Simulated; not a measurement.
# Trial structures of Hf6F: starts and ends

All numbers below come from an electronic-structure code, DFT PBE, scalar-relativistic, plane waves, PAW. All cells share a 420 eV cutoff and Γ-centred k meshes spaced about 0.3 Å⁻¹ or finer (0.25 for metals, 2π included). No spin polarisation in the final relaxations.

Each guess was relaxed in cell and atoms at zero pressure, within the symmetry of its start. All energies are static (0 K, no zero-point motion). Coordination counts Hf atoms around F (those within 1.25 times the shortest such distance or 1.15 times the sum of covalent radii).

| guess | made from | start group | V start (Å³/atom) | end group | V end (Å³/atom) | coordination at the end | gap on mesh (eV) | E over the lowest end (meV/atom) |
| --- | --- | --- | --- | --- | --- | --- | --- | --- |
| 1 | a cell proposed by chemical analogy | P-3m1 | 18.4 | P-3m1 | 20.4 | F 6 | 0 | 82 |
| 2 | a cell proposed by chemical analogy | R-3 | 18.4 | R-3 | 20.2 | F 6 | 0 | 15 |
| 3 | a cell proposed by chemical analogy | P-31m | 18.4 | P-31m | 20.2 | F 6 | 0 | 0 |
| 4 | a cell proposed by chemical analogy | P-31c | 18.4 | ? | ? | ? | ? | ? |

Guess 4 as it starts:

```
Hf F
1.0
     5.45000    0.00000    0.00000
    -2.72500    4.71984    0.00000
     0.00000    0.00000   10.00000
Hf F
12 2
Direct
  0.66697 0.66693 0.62500
  0.99997 0.66693 0.87500
  0.99997 0.33303 0.62500
  0.33307 0.33303 0.87500
  0.66697 0.00003 0.87500
  0.33307 0.00003 0.62500
  0.33303 0.99997 0.12500
  0.00003 0.66697 0.37500
  0.66693 0.99997 0.37500
  0.00003 0.33307 0.12500
  0.33303 0.33307 0.37500
  0.66693 0.66697 0.12500
  0.66667 0.33333 0.75000
  0.33333 0.66667 0.25000
```

**Question.** Fill in the missing row: what does this guess relax into, and where does it rank?

**Answer.** It ends in space group P-31c (No. 163), with a = 5.621 Å, c = 10.357 Å, 20.2 Å³/atom and no gap; its coordination is F 6. It lies 13 meV/atom over the lowest end, above guess 3 and within the noise of guess 2. Counting Hf atoms around F, this end and the lowest (guess 3) both have F 6.

```cif
data_structure
_symmetry_space_group_name_H-M 'P-31c'
_symmetry_Int_Tables_number 163
_cell_length_a 5.6209
_cell_length_b 5.6209
_cell_length_c 10.3569
_cell_angle_alpha 90.000
_cell_angle_beta 90.000
_cell_angle_gamma 120.000
_cell_volume 283.38
loop_
_atom_site_label
_atom_site_type_symbol
_atom_site_symmetry_multiplicity
_atom_site_Wyckoff_symbol
_atom_site_fract_x
_atom_site_fract_y
_atom_site_fract_z
_atom_site_occupancy
Hf1 Hf 12 i 0.66480 0.67813 0.61789 1
F1 F 2 c 0.66667 0.33333 0.75000 1
```

Formation energies are uncorrected and refer to the elements' standard structures at the same level (F₂ as a molecule).

**Question.** Is the lowest end bound against the elements?

**Answer.** Yes: its formation energy is −0.50 eV/atom. It lies below the elements, which doesn't yet make it stable against other compounds or structures.

For metals, differences of a few meV/atom aren't resolved. Spin–orbit coupling, which can matter for Hf, is left out. A magnetic state wasn't ruled out in cells without spin, among them P-31m, R-3, P-3m1. With atoms moved at random, P-31m came back. Without a clear test, and held by symmetry: P-31c, R-3 and P-3m1. A lower structure may well exist outside this small set. Some structure types and database cells were kept out of the candidates from the start, so a known form may be missing.

Time and hardware: 8 of the runs behind this (PBE cell relaxation; inputs of 7 to 14 atoms) took 20 s to 3.6 min of wall time each (median 88 s), on one thread of Intel Xeon 6975P-C (Granite Rapids). Launch command: `dft run input.yaml --threads 1 --pin off --max-ram 2560MiB --backend cpu --events-out ev --progress --plain --runs-dir out`. The hosts were shared with other jobs. The program was a development build.
